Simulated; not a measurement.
Input

```yaml
crystal:
  lattice:
    - [0.0, 1.8617278859, 1.8617278859]
    - [1.8617278859, 0.0, 1.8617278859]
    - [1.8617278859, 1.8617278859, 0.0]
  atoms:
    - { symbol: Cu, position: [0.0, 0.0, 0.0] }
hamiltonian:
  xc: pbe
  pseudopotentials:
    kind: paw
    paw:
      Cu: "pseudopotentials/Cu.paw"
basis:
  ecutwfc: 420
  fft_grid_basis: typed
kpoints:
  mp_grid: { grid: [24, 24, 24], shift: [0, 0, 0] }
magnetization:
  spin_polarized: false
scf:
  occupations: { method: fermi_dirac, width: 0.1 }
output:
  stress: true
```

Terminal output

```
Engine: dft, x86_64-unknown-linux-gnu
Pseudopotentials: kind: paw
Pseudopotential: Cu, paw, valence charge 19, recommended cutoff 420 eV (normal) 
Functional definition: PBE
  parameter kappa = 0.804
  parameter beta = 0.06672455060314922
  exchange = pbe_x(kappa = kappa, mu = beta*pi^2/3)
  correlation = pbe_c(beta = beta)
Crystal: 1 atoms, lattice volume = 12.906 Å³
Basis set: ecut = 420 eV, 259 PW (Γ)
Bands: 14, of which v1, the nominal top of the filled ones, is band 10 counted from 1 (9 counted from 0)
Symmetry: 48 space group operations
Space group: Fm-3m (ITA 225), of the structure as read, at distance tolerance 2.3e-5 Å
k-points: 413 of 13824
Non-local potential: Cu, projectors of the file, l = 0: 3, l = 1: 2, l = 2: 3, l = 3: 1
PAW form: soft (Blöchl's): semilocal exchange-correlation on the pseudo side does not see the compensation charge
PAW one-centre angular grid: Cu, 590 points (default); XC on 64 Gauss nodes
Initial density: superposition of atomic densities (neutral atoms: chi_scale 0, normalization atom), corrected by the library's trained network
Initial wavefunctions: pseudopotential atomic-orbital guess
Functional: x = pbe(κ = 0.804, μ = 0.2195149727645171), c = pbe(β = 0.06672455060314922)
SCF iter   1: F=—  HF=-6625.151228 eV  |F-HF|=—  |Δ(HF+E_count)|=         —  Δρ=8.83e-4  dr2=3.87e-5  ethr=1.77e-3  ⟨swp⟩=5.2  Hψ=28514  notcnv=0
SCF iter   2: F=—  HF=-6625.151325 eV  |F-HF|=—  |Δ(HF+E_count)|=   9.75e-5  Δρ=3.44e-4  dr2=3.40e-6  ethr=2.04e-7  ⟨swp⟩=2.3  Hψ=13560  notcnv=0
SCF iter   3: F=—  HF=-6625.151332 eV  |F-HF|=—  |Δ(HF+E_count)|=   7.07e-6  Δρ=1.77e-4  dr2=7.58e-7  ethr=1.79e-8  ⟨swp⟩=2.0  Hψ=8024  notcnv=0
iter 4 did not close the SCF: its close was put off for the readings that it lacked (scf_convergence_deferred on its scf_iter line)
SCF iter   4: F=-6625.151336 eV  HF=-6625.151335 eV  |F-HF|=1.86e-7  |Δ(HF+E_count)|=   3.20e-6  Δρ=4.27e-5  dr2=4.25e-8  ethr=3.99e-9  ⟨swp⟩=2.1  Hψ=7572  notcnv=0
iter 5 did not close the SCF: its close was put off for the readings that it lacked (scf_convergence_deferred on its scf_iter line)
SCF iter   5: F=-6625.151336 eV  HF=-6625.151336 eV  |F-HF|=1.27e-9  |Δ(HF+E_count)|=   1.94e-7  Δρ=6.13e-6  dr2=9.23e-10  ethr=2.24e-10  ⟨swp⟩=2.0  Hψ=7747  notcnv=0
SCF iter   6: F=-6625.151336 eV  HF=-6625.151336 eV  |F-HF|=4.37e-11  |Δ(HF+E_count)|=   3.35e-9  Δρ=5.41e-7  dr2=1.58e-11  ethr=4.86e-12  ⟨swp⟩=1.3  Hψ=17680  notcnv=0
SCF 1 converged in 6 iterations: F = -6625.151336 eV  dr2 = 1.58e-11
SCF converged after 6 iterations
Free energy (F): -6625.151336 eV
Harris-Foulkes:  -6625.151336 eV  (|F-HF|=4.37e-11)
Internal energy: -6625.141616 eV  (E = F + TS)
E sigma→0 (E₀):  -6625.146476 eV
Entropy (-TS):   -0.009719 eV (-9.719 meV/atom)
Fermi energy:    14.954352 eV
--- Per-component energies (eV) ---
  E_band       = -389.676797
  E_kinetic    = 298.913449
  E_local      = -4212.476523  (includes V_loc(G=0)·N_el)
  E_nonlocal   = 390.954337
  E_hartree    = 1850.781877
  E_xc         = -88.816954
  E_vxc        = -114.560523  (∫ρ·V_xc dr)
  E_paw        = -1664.062586  (= ΣΔE_a)
  E_vpaw       = -454.071321  (= ΣTr[D̂ρ^β])
  E_aug_tail   = 0.000305  (compensation charges beyond the density's cutoff)
  E_ewald      = -3200.435521
  E_smearing   = -0.009719  (= −TS)
  E_closure    = -0.000000  (closes the sum)
  Σ components = -6625.151336   (vs F -6625.151336, Δ=0.00e0)
--- Stress (GPa, compression-positive) ---
       -8.875069       0.000000       0.000000
        0.000000      -8.875069       0.000000
        0.000000      -0.000000      -8.875069
  P = ⅓ Tr σ = -8.8751 GPa (-88.751 kbar)
```

The PBE equation of state behind this took 5.9 s of wall time on one thread (processor not recorded). The program was a development build.
